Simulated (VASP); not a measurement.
**GaAs (distorted NiAs): one LDA single-point calculation in two programs**

```
CELL_PARAMETERS angstrom
3.63960 -0.03790 0.01180
-1.85260 3.19000 -0.06970
0.02010 -0.12490 6.37860
ATOMIC_POSITIONS crystal
Ga 0.02520 0.01810 0.98230
Ga 0.00220 0.01550 0.49890
As 0.32880 0.65030 0.23640
As 0.64010 0.32960 0.75520
```

Datasets and cutoffs are each program's own. VASP's cell holds 36 valence electrons and the unnamed code's 56. LDA means the Perdew–Zunger form with relativistic exchange in VASP and the Perdew–Wang form in the unnamed code. The unnamed code's stress includes a Pulay correction; VASP's doesn't.

Cutoffs: 520 eV in VASP, 420 eV in the unnamed code. k meshes: 6×6×4 and 6×6×4.

```
                                                                      VASP                            unnamed
gap between bands v and c on the k mesh  -3.81 eV (bands overlap: a metal)  -3.80 eV (bands overlap: a metal)
         least direct gap on the k mesh                            0.10 eV                            0.10 eV
                               pressure                            1.3 GPa                            1.0 GPa
                          largest force                          0.86 eV/Å                          0.84 eV/Å
```

Forces (eV/Å), VASP:

```csv
atom,Fx,Fy,Fz
Ga,-0.454,-0.459,0.522
Ga,-0.104,-0.145,-0.340
As,-0.022,0.309,0.377
As,0.581,0.295,-0.558
```

unnamed code:

| atom | Fx | Fy | Fz |
| --- | --- | --- | --- |
| Ga | -0.444 | -0.449 | 0.510 |
| Ga | -0.101 | -0.140 | -0.334 |
| As | -0.020 | 0.301 | 0.371 |
| As | 0.565 | 0.287 | -0.547 |

Run time: the LDA single point behind this (4 atoms in its input) needed 1.9 min of wall time on one MPI rank of Intel Xeon Platinum 8488C. Command: `mpirun -np 1 vasp_std`. The host was shared, so the time is rough.
